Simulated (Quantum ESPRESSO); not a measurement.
# graphene, 2 layers, AB stacking: a series in the field along the normal, part 2 of 4

Aim: how the results for graphene, 2 layers, AB stacking change with the field along the normal.

Quantum ESPRESSO 7.5; plane-wave DFT, PBE, GBRV ultrasoft pseudopotentials.

So far. Step 2 (Variable-cell relaxation of the reference):  The last row is no step: it is a fresh SCF in the final cell with a new plane-wave basis, +0 meV from the row before.

## Step 3: Self-consistent run, 0 V/Å

The self-consistent run of this member.

Level of this step: plane-wave DFT, PBE, GBRV ultrasoft pseudopotentials (Quantum ESPRESSO 7.5).

The input, m0.scf.in:

```
&control
  prefix = 'm0.scf'
  outdir = './out'
  pseudo_dir = './pseudo'
  calculation = 'scf'
  tprnfor = .true.
  tefield = .true.
  dipfield = .true.
/
&system
  ibrav = 0
  nat = 4
  ntyp = 1
  ecutwfc = 40
  ecutrho = 200
  occupations = 'smearing'
  smearing = 'fd'
  degauss = 0.002
  edir = 3
  emaxpos = 0.97
  eopreg = 0.04
  eamp = 0.0
  nbnd = 14
/
&electrons
  conv_thr = 1e-09
  mixing_beta = 0.4
  electron_maxstep = 120
  mixing_mode = 'plain'
/
ATOMIC_SPECIES
  C   12.0110  c_pbe_v1.2.uspp.F.UPF
CELL_PARAMETERS angstrom
  2.46529336200000 0.00000000000000 0.00000000000000
  -1.23264668100000 2.13500667900000 0.00000000000000
  0.00000000000000 0.00000000000000 20.20000000000000
ATOMIC_POSITIONS crystal
  C   0.666666666700 0.333333333300 0.415963564100
  C   0.333333333300 0.666666666700 0.415929110100
  C   0.000000000000 0.000000000000 0.584070889900
  C   0.666666666700 0.333333333300 0.584036435900
K_POINTS automatic
  30 30 1 0 0 0
```

Run with:

```bash
> OMP_NUM_THREADS=1 mpirun -n 4 pw.x -nk 4 -in m0.scf.in > m0.scf.out
```

Output:

```text
[banner, memory and clock lines left out]
Program PWSCF v.7.5 starts
[citation notice left out]

[...]
bravais-lattice index     =            0
     lattice parameter (alat)  =       4.6587  a.u.
     unit-cell volume          =     717.4899 (a.u.)^3
     number of atoms/cell      =            4
     number of atomic types    =            1
     number of electrons       =        16.00
     number of Kohn-Sham states=           14
     kinetic-energy cutoff     =      40.0000  Ry
     charge density cutoff     =     200.0000  Ry
     scf convergence threshold =      1.0E-09
     mixing beta               =       0.4000
     number of iterations used =            8  plain     mixing
     Exchange-correlation= SLA  PW   PBE  PBE
                           (   1   4   3   4   0   0   0)

[...]
PseudoPot. # 1 for C  read from file:
     ./pseudo/c_pbe_v1.2.uspp.F.UPF
     Pseudo is Ultrasoft + core correction, Zval =  4.0
     Generated by new atomic code, or converted to UPF format
     Using radial grid of  721 points,  4 beta functions with:
                l(1) =   0
                l(2) =   0
                l(3) =   1
                l(4) =   1
     Q(r) pseudized with  8 coefficients,  rinner =    1.100   1.100   1.100

     atomic species   valence    mass     pseudopotential
     C                 4.00    12.01100     C ( 1.00)

     No symmetry found

[...]
number of k points=   452  Fermi-Dirac smearing, width (Ry)=  0.0020

     Number of k-points >= 100: set verbosity='high' to print them.

     Dense  grid:    34371 G-vectors     FFT dimensions: (  24,  24, 180)

     Smooth grid:    24585 G-vectors     FFT dimensions: (  20,  20, 160)

     Initial potential from superposition of free atoms

     starting charge      15.9998, renormalised to      16.0000

     negative rho (up, down):  3.854E-04 0.000E+00

     Adding external electric field

     Computed dipole along edir(3) :
        Dipole                0.0000 Ry au,          0.0000 Debye
        Dipole field          0.0000 Ry au,

        Potential amp.       -0.0000 Ry
        Total length         36.6456 bohr

     Starting wfcs are   16 randomized atomic wfcs

     per-process dynamical memory:    99.7 Mb

     Self-consistent Calculation

     iteration #  1     ecut=    40.00 Ry     beta= 0.40
     Davidson diagonalization with overlap
     ethr =  1.00E-02,  avg # of iterations =  5.8

     negative rho (up, down):  1.684E-04 0.000E+00

     Adding external electric field

     Computed dipole along edir(3) :
        Dipole                0.0000 Ry au,          0.0001 Debye
        Dipole field          0.0000 Ry au,

        Potential amp.       -0.0000 Ry
        Total length         36.6456 bohr

     total energy              =     -45.97507342 Ry
     estimated scf accuracy    <       0.37717312 Ry

     iteration #  2     ecut=    40.00 Ry     beta= 0.40
[...]
negative rho (up, down):  9.818E-05 0.000E+00

[...]
Dipole               -0.0000 Ry au,         -0.0000 Debye
[...]
total energy              =     -45.94693598 Ry
     estimated scf accuracy    <       0.07926379 Ry

     iteration #  3     ecut=    40.00 Ry     beta= 0.40
[...]
negative rho (up, down):  6.929E-05 0.000E+00

[...]
Dipole                0.0001 Ry au,          0.0002 Debye
[...]
total energy              =     -45.95984733 Ry
     estimated scf accuracy    <       0.00180098 Ry

     iteration #  4     ecut=    40.00 Ry     beta= 0.40
[...]
negative rho (up, down):  8.326E-05 0.000E+00

[...]
Dipole               -0.0002 Ry au,         -0.0004 Debye
[...]
total energy              =     -45.95981334 Ry
     estimated scf accuracy    <       0.00090792 Ry

     iteration #  5     ecut=    40.00 Ry     beta= 0.40
[...]
c_bands:  1 eigenvalues not converged
     c_bands:  1 eigenvalues not converged
     c_bands:  1 eigenvalues not converged
     c_bands:  1 eigenvalues not converged
     c_bands:  1 eigenvalues not converged
     c_bands:  1 eigenvalues not converged
     c_bands:  1 eigenvalues not converged
[...]
negative rho (up, down):  9.709E-05 0.000E+00

[...]
Dipole                0.0001 Ry au,          0.0002 Debye
[...]
total energy              =     -45.96000299 Ry
     estimated scf accuracy    <       0.00015161 Ry

     iteration #  6     ecut=    40.00 Ry     beta= 0.40
[...]
c_bands:  1 eigenvalues not converged
[...]
negative rho (up, down):  1.126E-04 0.000E+00

[...]
Dipole               -0.0003 Ry au,         -0.0007 Debye
[...]
total energy              =     -45.96002800 Ry
     estimated scf accuracy    <       0.00000051 Ry

     iteration #  7     ecut=    40.00 Ry     beta= 0.40
[...]
negative rho (up, down):  1.228E-04 0.000E+00

[...]
Dipole                0.0000 Ry au,          0.0000 Debye
[...]
total energy              =     -45.96002828 Ry
     estimated scf accuracy    <       0.00000031 Ry

     iteration #  8     ecut=    40.00 Ry     beta= 0.40
[...]
negative rho (up, down):  1.292E-04 0.000E+00

[...]
Dipole                0.0000 Ry au,          0.0000 Debye
[...]
total energy              =     -45.96002838 Ry
     estimated scf accuracy    <       0.00000002 Ry

     iteration #  9     ecut=    40.00 Ry     beta= 0.40
[...]
negative rho (up, down):  1.330E-04 0.000E+00

[...]
Dipole               -0.0000 Ry au,         -0.0000 Debye
[...]
total energy              =     -45.96002837 Ry
     estimated scf accuracy    <       0.00000004 Ry

     iteration # 10     ecut=    40.00 Ry     beta= 0.40
[...]
negative rho (up, down):  1.391E-04 0.000E+00

[...]
Dipole                0.0000 Ry au,          0.0001 Debye
[...]
End of self-consistent calculation

     Number of k-points >= 100: set verbosity='high' to print the bands.

     the Fermi energy is    -0.5312 ev

!    total energy              =     -45.96002838 Ry
     estimated scf accuracy    <          1.2E-10 Ry
     smearing contrib. (-TS)   =      -0.00001233 Ry
     internal energy E=F+TS    =     -45.96001606 Ry

     The total energy is F=E-TS. E is the sum of the following terms:
     one-electron contribution =    -543.78267499 Ry
     hartree contribution      =     275.40657307 Ry
     xc contribution           =     -14.54098555 Ry
     ewald contribution        =     236.95707140 Ry
     electric field correction =       0.00000000 Ry

     convergence has been achieved in  10 iterations

     negative rho (up, down):  1.391E-04 0.000E+00

     Forces acting on atoms (cartesian axes, Ry/au):

     atom    1 type  1   force =     0.00000000   -0.00000000   -0.00217693
     atom    2 type  1   force =     0.00000002    0.00000000   -0.00177306
     atom    3 type  1   force =    -0.00000003    0.00000000    0.00177305
     atom    4 type  1   force =     0.00000001   -0.00000000    0.00217695

     Total force =     0.003971     Total SCF correction =     0.000038

[...]
```

Run time: 98 s. Hardware: 4 MPI ranks of Intel Xeon at 2.70GHz, shared host; peak memory 0.57 GiB; 6.5 min of CPU time.

Read from the output:

```
free energy                          : -625.3180 eV
energy at zero smearing              : -625.3180 eV
Fermi energy                         : -0.5312 eV
dipole along the normal              : 2.08e-5 e·Å
valence top, on the run's zero       : -0.5313 eV
conduction bottom, on the run's zero : -0.5312 eV
gap by band count                    : 5.63e-5 eV
```

By band count these two levels touch or overlap: there is no gap, and they are no band edges.

## Step 4: Electrostatic potential, 0 V/Å

plot_num = 11 writes the bare and Hartree potential, from which vacuum levels or, in a crystal, the mean potential are read.

The input, m0.pot.in:

```
&inputpp
  prefix = 'm0.scf'
  outdir = './out'
  filplot = 'm0.pot.dat'
  plot_num = 11
/
```

Run with:

```bash
> OMP_NUM_THREADS=1 mpirun -n 4 pp.x -in m0.pot.in > m0.pot.out
```

Output:

```text
[banner, memory and clock lines left out]
Program POST-PROC v.7.5 starts

          URL

     ./out/m0.scf.save/

     IMPORTANT: XC functional enforced from input :
     Exchange-correlation= PBE
                           (   1   4   3   4   0   0   0)
     Any further DFT definition will be discarded
     Please, verify this is what you really want

     negative rho (up, down):  1.391E-04 0.000E+00

     Adding external electric field

     Computed dipole along edir(3) :
        Dipole                0.0000 Ry au,          0.0001 Debye
        Dipole field          0.0000 Ry au,

        Potential amp.       -0.0000 Ry
        Total length         36.6456 bohr

     Calling punch_plot, plot_num =  11

     Adding external electric field

     Computed dipole along edir(3) :
        Dipole                0.0000 Ry au,          0.0001 Debye
        Dipole field          0.0000 Ry au,

        Potential amp.       -0.0000 Ry
        Total length         36.6456 bohr

     Writing data to file  m0.pot.dat
     Message from routine chdens:
     namelist plot not found or invalid, exiting
```

Wall time 1.8 s (4 MPI ranks); peak memory 0.09 GiB; 5.7 s of CPU time.

Numbers from this step:

* work function of the upper face: 4.284 eV
* slope of the potential above: -2.92e-6 eV/Å
* upper vacuum line continued to the top atoms, over the Fermi level: 4.284 eV
* work function of the lower face: 4.284 eV
* slope of the potential below: 5.66e-6 eV/Å
* lower vacuum line continued to the bottom atoms, over the Fermi level: 4.284 eV

Electrostatic potential energy of an electron, with the sawtooth; zero at the Fermi level. Potential energy, planar mean against z:

z (Å), potential energy, planar mean (eV) and a bar from the least value:
```
      0.0        4.3 ##############################
      0.5        4.3 ##############################
      1.0        4.3 ##############################
      1.5        4.3 ##############################
      2.0        4.3 ##############################
      2.5        4.3 ##############################
      3.0        4.3 ##############################
      3.5        4.3 ##############################
      4.0        4.3 ##############################
      4.5        4.3 ##############################
      5.0        4.3 ##############################
      5.5        4.3 ##############################
      6.0        4.3 ##############################
      6.5        4.2 ##############################
      7.0        3.7 #############################
      7.5        0.9 ###########################
      8.0      -13.8 #############
      8.5      -27.1 
      9.0       -5.3 #####################
      9.5        2.5 ############################
     10.0        3.8 ##############################
     10.5        3.4 #############################
     11.0       -0.5 #########################
     11.5      -19.2 ########
     12.0      -23.8 ###
     12.5       -2.4 ########################
     13.0        3.1 #############################
     13.5        4.1 ##############################
     14.0        4.2 ##############################
     14.5        4.3 ##############################
     15.0        4.3 ##############################
     15.5        4.3 ##############################
     16.0        4.3 ##############################
     16.5        4.3 ##############################
     17.0        4.3 ##############################
     17.5        4.3 ##############################
     18.0        4.3 ##############################
     18.5        4.3 ##############################
     19.0        4.3 ##############################
     19.5        4.3 ##############################
     20.0        4.3 ##############################
```

(Continued in part 3 of 4.)

[Logs are printed without paths, hosts, clocks, repeated set-up lines and the standing remarks that a program may print on its own settings, such as how far it seeks lower states.]

[Hosts, paths, dates, database ids (printed as entryN), source tags and the programs' standing remarks are cut or masked in the printed files.]

[Maps of the electrostatic potential energy from the unnamed code leave out the sawtooth potential of an applied field or a dipole correction, so their vacuum need not be flat; planar profiles and work functions include it.]
